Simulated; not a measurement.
All numbers below come from an electronic-structure code, DFT PBE, scalar-relativistic, plane waves, PAW. All cells share a 420 eV cutoff and Γ-centred k meshes spaced at most about 0.3 Å⁻¹ (about 0.25 or finer for metals, 2π included). No spin polarisation.

All energies are static (0 K, no zero-point motion).

**Question.** Which of these relaxed structures of Rb₂PtC₂ is the lowest in energy?
1.

```cif
data_structure
_symmetry_space_group_name_H-M 'Immm'
_symmetry_Int_Tables_number 71
_cell_length_a 4.1568
_cell_length_b 5.7594
_cell_length_c 10.2056
_cell_angle_alpha 90.000
_cell_angle_beta 90.000
_cell_angle_gamma 90.000
_cell_volume 244.33
loop_
_atom_site_label
_atom_site_type_symbol
_atom_site_symmetry_multiplicity
_atom_site_Wyckoff_symbol
_atom_site_fract_x
_atom_site_fract_y
_atom_site_fract_z
_atom_site_occupancy
Rb1 Rb 4 i 0.50000 0.50000 0.82340 1
Pt1 Pt 2 a 0.00000 0.00000 0.00000 1
C1 C 4 j 0.50000 0.00000 0.93512 1
```

2.

```cif
data_structure
_symmetry_space_group_name_H-M 'P-3m1'
_symmetry_Int_Tables_number 164
_cell_length_a 5.4724
_cell_length_b 5.4724
_cell_length_c 5.2369
_cell_angle_alpha 90.000
_cell_angle_beta 90.000
_cell_angle_gamma 120.000
_cell_volume 135.82
loop_
_atom_site_label
_atom_site_type_symbol
_atom_site_symmetry_multiplicity
_atom_site_Wyckoff_symbol
_atom_site_fract_x
_atom_site_fract_y
_atom_site_fract_z
_atom_site_occupancy
Rb1 Rb 2 d 0.33333 0.66667 0.77491 1
Pt1 Pt 1 b 0.00000 0.00000 0.50000 1
C1 C 2 c 0.00000 0.00000 0.87826 1
```

3.

```cif
data_structure
_symmetry_space_group_name_H-M 'Immm'
_symmetry_Int_Tables_number 71
_cell_length_a 4.1566
_cell_length_b 5.9808
_cell_length_c 9.6934
_cell_angle_alpha 90.000
_cell_angle_beta 90.000
_cell_angle_gamma 90.000
_cell_volume 240.98
loop_
_atom_site_label
_atom_site_type_symbol
_atom_site_symmetry_multiplicity
_atom_site_Wyckoff_symbol
_atom_site_fract_x
_atom_site_fract_y
_atom_site_fract_z
_atom_site_occupancy
Rb1 Rb 4 j 0.50000 0.00000 0.67475 1
Pt1 Pt 2 a 0.00000 0.00000 0.00000 1
C1 C 4 h 0.50000 0.88920 0.00000 1
```

4.

```cif
data_structure
_symmetry_space_group_name_H-M 'Cmmm'
_symmetry_Int_Tables_number 65
_cell_length_a 5.9943
_cell_length_b 10.2541
_cell_length_c 4.0928
_cell_angle_alpha 90.000
_cell_angle_beta 90.000
_cell_angle_gamma 90.000
_cell_volume 251.57
loop_
_atom_site_label
_atom_site_type_symbol
_atom_site_symmetry_multiplicity
_atom_site_Wyckoff_symbol
_atom_site_fract_x
_atom_site_fract_y
_atom_site_fract_z
_atom_site_occupancy
Rb1 Rb 4 i 0.50000 0.83928 0.00000 1
Pt1 Pt 2 a 0.00000 0.00000 0.00000 1
C1 C 4 h 0.11178 0.00000 0.50000 1
```

**Answer.** 2. The next of these, cell 1, lies 0.43 eV/atom higher. Forms: cell 2 P-3m1; cell 1 Immm; cell 3 Immm; cell 4 Cmmm. Counting C atoms around Pt and Rb (those within 1.25 times the shortest such distance or 1.15 times the sum of covalent radii, 1.27 where that leaves under three; a plus sign parts nearer from farther groups; the shortest distance is added where it exceeds 1.18 times the sum of covalent radii): cell 2 has Rb 3+3, Pt 2; cell 1 has Rb 4+2, Pt 4; cell 3 has Rb 2+4, Pt 4; cell 4 has Rb 4+4 from 3.5 Å, Pt 4. Cell 2 holds C–C pairs (shortest 1.28 Å); cell 1 holds C–C pairs (shortest 1.32 Å); cell 3 holds C–C pairs (shortest 1.33 Å); cell 4 holds C–C pairs (shortest 1.34 Å). Origin: cell 1, cell 3 and cell 4, invented; cell 2, reached from a cell as deposited in COD, among other starts.

The k mesh leaves some 4 meV/atom of noise in the energy of each metallic cell. These runs have no spin–orbit coupling, which can matter for Pt. Cells relaxed within their symmetry can be saddle points. Some structure types and database cells were kept out of the candidates from the start, so a known form may be missing.
